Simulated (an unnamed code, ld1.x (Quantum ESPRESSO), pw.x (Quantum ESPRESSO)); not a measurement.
Pr (Z = 59): does the PAW potential hold in the solid?

Pr, PAW, made with ld1.x (Quantum ESPRESSO) 7.5 (PBE, scalar-relativistic). Core [Kr] 4d10, reference 4f3 5s2 5p6 5d0 6s1.5 6p0 (charge +0.5). Waves: 5s (bound): rcut 2.15, rcutus 2.30 bohr; 6s (bound): rcut 2.15, rcutus 2.30 bohr; 5p (bound): rcut 2.45, rcutus 3.00 bohr; 6p (bound, empty): rcut 2.45, rcutus 3.00 bohr; 5d (bound, empty): rcut 3.10, rcutus 3.55 bohr; 5d channel at 3.9 Ry: rcut 3.10, rcutus 3.55 bohr; 4f (bound): rcut 1.55, rcutus 1.70 bohr; 4f channel at 1.5 Ry: rcut 1.55, rcutus 1.70 bohr. Local part: all-electron potential smoothed inside 1.60 bohr (lloc = -2). Core correction: Bessel-smoothed model core, default radius (core density twice the valence density). Augmentation charge: BESSEL, radius 1.50 bohr.

Atomic tests: configuration tests: 1 of 7 tests not solved or not reliable; lowest eigenvalue of the overlap operator: -0.13 (p channel); it is negative, so in a basis up to 400 Ry S is not positive definite.

Crystal test: fcc Pr in pw.x 7.5, no spin, 12³ k-points, Fermi–Dirac smearing 0.01 Ry, cutoffs 85/680 Ry. The lattice is a test structure that the element need not adopt, and mesh and smearing are coarse. Spin polarisation and strong correlation are left out, which matters for this element.

pw.x input:

```
&control
  calculation='scf', prefix='x', pseudo_dir='./', outdir='./tmp', tstress=.true., disk_io='none'
/
&system
  ibrav=0, nat=1, ntyp=1, ecutwfc=85, ecutrho=680, nbnd=14,
  occupations='smearing', smearing='fd', degauss=0.01
/
&electrons
  conv_thr=1e-09, mixing_beta=0.4, electron_maxstep=70
/
ATOMIC_SPECIES
Pr 1.0 Pr.UPF
CELL_PARAMETERS angstrom
  0.00000000 2.31875032 2.31875032
  2.31875032 0.00000000 2.31875032
  2.31875032 2.31875032 0.00000000
ATOMIC_POSITIONS crystal
Pr 0.0000 0.0000 0.0000
K_POINTS automatic
12 12 12 0 0 0
```

```bash
pw.x < Pr.scf.in > Pr.scf.out
```

**Question.** How does the run end?

**Answer.** Failed (cdiaghg: S matrix not positive definite). The atomic test gives a lowest overlap eigenvalue of -0.13 in the p channel. The largest radius (3.55 bohr) exceeds half the bond length (3.10 bohr), so the spheres overlap, which is one possible source of error among others. The ghost test of this file was not conclusive. Its overlap operator is not positive definite. Atomic configuration tests: 1 of 7 tests not solved or not reliable. The log shows:

```
Message from routine setup:
     using ibrav=0 with symmetry is DISCOURAGED, use correct ibrav instead
     lattice parameter (alat)  =       6.1968  a.u.
     unit-cell volume          =     168.2630 (a.u.)^3
     number of electrons       =        13.00
     number of Kohn-Sham states=           14
     kinetic-energy cutoff     =      85.0000  Ry
     charge density cutoff     =     680.0000  Ry
     scf convergence threshold =      1.0E-09
     Exchange-correlation= SLA  PW   PBX  PBC
     number of k points=    72  Fermi-Dirac smearing, width (Ry)=  0.0100
     iteration #  1     ecut=    85.00 Ry     beta= 0.40
     Error in routine cdiaghg (50):
     S matrix not positive definite
```
